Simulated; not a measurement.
An input:

```yaml
crystal:
  lattice:
    - [0.0, 1.9576958143, 1.9576958143]
    - [1.9576958143, 0.0, 1.9576958143]
    - [1.9576958143, 1.9576958143, 0.0]
  atoms:
    - { symbol: Re, position: [0.0, 0.0, 0.0] }
hamiltonian:
  xc: pbe
  pseudopotentials:
    kind: paw
    paw:
      Re: "pseudopotentials/Re.paw"
basis:
  ecutwfc: 420
  fft_grid_basis: typed
kpoints:
  mp_grid: { grid: [23, 23, 23], shift: [0, 0, 0] }
magnetization:
  spin_polarized: false
scf:
  occupations: { method: fermi_dirac, width: 0.1 }
```

and its output:

```
Engine: dft, x86_64-unknown-linux-gnu
Pseudopotentials: kind: paw
Pseudopotential: Re, paw, valence charge 15, recommended cutoff 420 eV (normal) 
Functional definition: PBE
  parameter kappa = 0.804
  parameter beta = 0.06672455060314922
  exchange = pbe_x(kappa = kappa, mu = beta*pi^2/3)
  correlation = pbe_c(beta = beta)
Crystal: 1 atoms, lattice volume = 15.006 Å³
Basis set: ecut = 420 eV, 283 PW (Γ)
Bands: 12, of which v1, the nominal top of the filled ones, is band 8 counted from 1 (7 counted from 0)
Symmetry: 48 space group operations
Space group: Fm-3m (ITA 225), of the structure as read, at distance tolerance 2.5e-5 Å
k-points: 364 of 12167
Non-local potential: Re, projectors of the file, l = 0: 3, l = 1: 2, l = 2: 2, l = 3: 1
PAW form: soft (Blöchl's): semilocal exchange-correlation on the pseudo side does not see the compensation charge
PAW one-centre angular grid: Re, 590 points (default); XC on 64 Gauss nodes
Initial density: superposition of atomic densities (neutral atoms: chi_scale 0, normalization atom), corrected by the library's trained network
Initial wavefunctions: pseudopotential atomic-orbital guess
Functional: x = pbe(κ = 0.804, μ = 0.2195149727645171), c = pbe(β = 0.06672455060314922)
SCF iter   1: F=—  HF=-10868.026988 eV  |F-HF|=—  |Δ(HF+E_count)|=         —  Δρ=6.10e-3  dr2=1.64e-3  ethr=1.77e-3  ⟨swp⟩=5.0  Hψ=22834  notcnv=0
SCF iter   2: F=—  HF=-10868.027557 eV  |F-HF|=—  |Δ(HF+E_count)|=   5.69e-4  Δρ=2.98e-3  dr2=3.01e-4  ethr=1.09e-5  ⟨swp⟩=1.7  Hψ=7969  notcnv=0
SCF iter   3: F=—  HF=-10868.027820 eV  |F-HF|=—  |Δ(HF+E_count)|=   2.64e-4  Δρ=4.96e-4  dr2=9.85e-6  ethr=2.01e-6  ⟨swp⟩=1.1  Hψ=4540  notcnv=0
SCF iter   4: F=—  HF=-10868.027826 eV  |F-HF|=—  |Δ(HF+E_count)|=   6.07e-6  Δρ=3.67e-5  dr2=6.86e-8  ethr=6.57e-8  ⟨swp⟩=2.5  Hψ=6441  notcnv=0
iter 5 did not close the SCF: its close was put off for the readings that it lacked (scf_convergence_deferred on its scf_iter line)
SCF iter   5: F=-10868.027826 eV  HF=-10868.027826 eV  |F-HF|=3.53e-9  |Δ(HF+E_count)|=  3.64e-10  Δρ=8.56e-6  dr2=5.14e-9  ethr=4.57e-10  ⟨swp⟩=2.5  Hψ=6881  notcnv=0
SCF iter   6: F=-10868.027826 eV  HF=-10868.027826 eV  |F-HF|=9.28e-11  |Δ(HF+E_count)|=   2.18e-9  Δρ=1.66e-6  dr2=1.63e-10  ethr=3.43e-11  ⟨swp⟩=1.0  Hψ=12535  notcnv=0
SCF 1 converged in 6 iterations: F = -10868.027826 eV  dr2 = 1.63e-10
SCF converged after 6 iterations
Free energy (F): -10868.027826 eV
Harris-Foulkes:  -10868.027826 eV  (|F-HF|=9.28e-11)
Internal energy: -10867.998454 eV  (E = F + TS)
E sigma→0 (E₀):  -10868.013140 eV
Entropy (-TS):   -0.029373 eV (-29.373 meV/atom)
Fermi energy:    23.715236 eV
--- Per-component energies (eV) ---
  E_band       = -79.127853
  E_kinetic    = 540.411618
  E_local      = -773.586671  (includes V_loc(G=0)·N_el)
  E_nonlocal   = 48.434896
  E_hartree    = 276.404111
  E_xc         = -403.789491
  E_vxc        = -303.829653  (∫ρ·V_xc dr)
  E_paw        = -8658.925008  (= ΣΔE_a)
  E_vpaw       = -143.365924  (= ΣTr[D̂ρ^β])
  E_aug_tail   = -0.000067  (compensation charges beyond the density's cutoff)
  E_ewald      = -1896.947842
  E_smearing   = -0.029373  (= −TS)
  E_closure    = 0.000000  (closes the sum)
  Σ components = -10868.027826   (vs F -10868.027826, Δ=0.00e0)
```

Timing: the run behind this took 5.7 s (wall time) on one thread (processor not recorded). The program was a development build.
